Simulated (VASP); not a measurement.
Wanted: the native input for a VASP 6.6.1 run.

- Task: single point
- Functional: PBEsol
- Potentials or basis: VASP PAW PBE potentials, release 64 (B, N, H)
- Cutoff: 520 eV
- k mesh: 2 × 2 × 1
- Occupations: fermi-dirac, width 0.05 eV
- Spin: no spin polarisation
- Dipole correction: no
- Further INCAR settings: LREAL = Auto; ALGO = Fast; EDIFF = 1e-06; NBANDS = 55

The structure of B9HN10 lies in POSCAR:

```
B9HN10
1.0
    7.5300000000      0.0000000000      0.0000000000
   -3.7650000000      6.5211710000      0.0000000000
    0.0000000000      0.0000000000     13.0000000000
B N H
9 10 1
Direct
   -0.0088873226      0.0005520481      0.0768923077
   -0.0107566746      0.3252329988      0.0690076923
   -0.0190719813      0.6555877771      0.0786307692
    0.3244486841     -0.0018861643      0.1056153846
    0.3227913153      0.3297260569      0.0708461538
    0.3223437627      0.6593754404      0.0712307692
    0.6490373663     -0.0008894108      0.0718230769
    0.6536113064      0.3261070749      0.0747307692
    0.6555834472      0.6644205466      0.0725692308
    0.2139974791      0.1080480791      0.0811153846
    0.2133009450      0.4398289816      0.0694230769
    0.2048753956      0.7690336598      0.0830384615
    0.5462476061      0.1139825961      0.0863384615
    0.5469089064      0.4393689416      0.0780846154
    0.5441601027      0.7712418521      0.0697846154
    0.8774953165      0.1109003276      0.0727692308
    0.8754981671      0.4435859756      0.0732153846
    0.8795423738      0.7745694753      0.0736923077
    0.2378881497      0.8537577070      0.1983538462
    0.3404064002      0.8154210340      0.2323230769
```

The cell was built by a generator and needn't be a form met in nature.

The input as run:

INCAR

```
SYSTEM = B9HN10
ALGO = Fast
EDIFF = 1E-6
ENCUT = 520
GGA = PS
ISIF = 2
ISMEAR = -1
LASPH = .TRUE.
LCHARG = .FALSE.
LREAL = Auto
LWAVE = .FALSE.
NBANDS = 55
NELM = 100
PREC = Accurate
SIGMA = 0.05
```

KPOINTS

```
k-points
0
G
  2 2 1
  0 0 0
```

Potentials or basis: VASP PAW PBE potentials, release 64 (B, N, H).

Run with:

```console
$ cat potpaw_PBE.64/B/POTCAR potpaw_PBE.64/N/POTCAR potpaw_PBE.64/H/POTCAR > POTCAR
$ mpirun -np 1 vasp_std > vasp.out
```

Results of the run:

```yaml
Largest_force: 2.960 eV/Å
Band_gap_on_the_k_mesh: 3.25 eV, direct
```

Caveat: the k mesh is coarse (spacing up to 0.48 Å⁻¹), so the values aren't converged; the PAW data sets were made with another functional, which shifts forces and pressure a little.

It took 4.6 min on 1 thread of Intel(R) Xeon(R) Platinum 8488C (Sapphire Rapids), on a shared host, peak memory 0.71 GiB.
